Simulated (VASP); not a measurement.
**Ti2C: single point with PBE+D3(BJ)**

Ti2C:

```xyz
3
Lattice="3.0247 0.0000 0.0000 -1.5123 2.6194 0.0000 0.0000 0.0000 4.8384" Properties=species:S:1:pos:R:3 pbc="T T T"
Ti    0.0000    1.7463    3.6739
Ti    1.5123    0.8731    1.1645
C     0.0000    0.0000    0.0000
```

The cell was built by a generator and needn't be a form met in nature.

The cell isn't the ideal one: sheets of the M2X type stacked, one a cell (P-3m1, No. 164).

```
Program             : VASP 6.6.1
Task                : single point
Functional          : PBE
Dispersion          : D3(BJ)
Potentials or basis : VASP PAW PBE potentials, release 64 (Ti_sv, C)
Cutoff              : 520 eV
k mesh              : 18 × 18 × 10
Occupations         : gaussian, width 0.1 eV
Spin                : no spin polarisation
```

| Property | Result |
| --- | --- |
| Pressure | 0.1 GPa |
| Largest force | 0.025 eV/Å |
| Band gap on the k mesh | none (metal or under the smearing width) |
| Dispersion energy per atom | -0.486 eV |

Forces on the atoms (eV/Å):
```
Ti   0.000  0.000 -0.025
Ti   0.000  0.000  0.025
C    0.000  0.000  0.000
```

Levels at points of the mesh, in eV from the Fermi level:
```
           k point  band 12  band 13  band 14  band 15  band 16  band 17
(0.00, 0.00, 0.00)    -2.13    -2.03     0.90     1.21     1.21     1.54
(0.50, 0.00, 0.00)    -2.43    -1.68    -0.76     0.34     2.97     3.19
(0.00, 0.00, 0.50)    -2.27    -0.84     0.04     0.78     0.78     2.37
(0.50, 0.00, 0.50)    -2.21    -0.96    -0.46     0.10     1.93     2.58
```

It took 11 min on 1 thread of Intel(R) Xeon(R) Platinum 8259CL CPU @ 2.50GHz (Skylake/Cascade Lake) (shared host), peak memory 0.36 GiB.

Caveat: pairwise dispersion overbinds metals, which lowers pressure and volume.
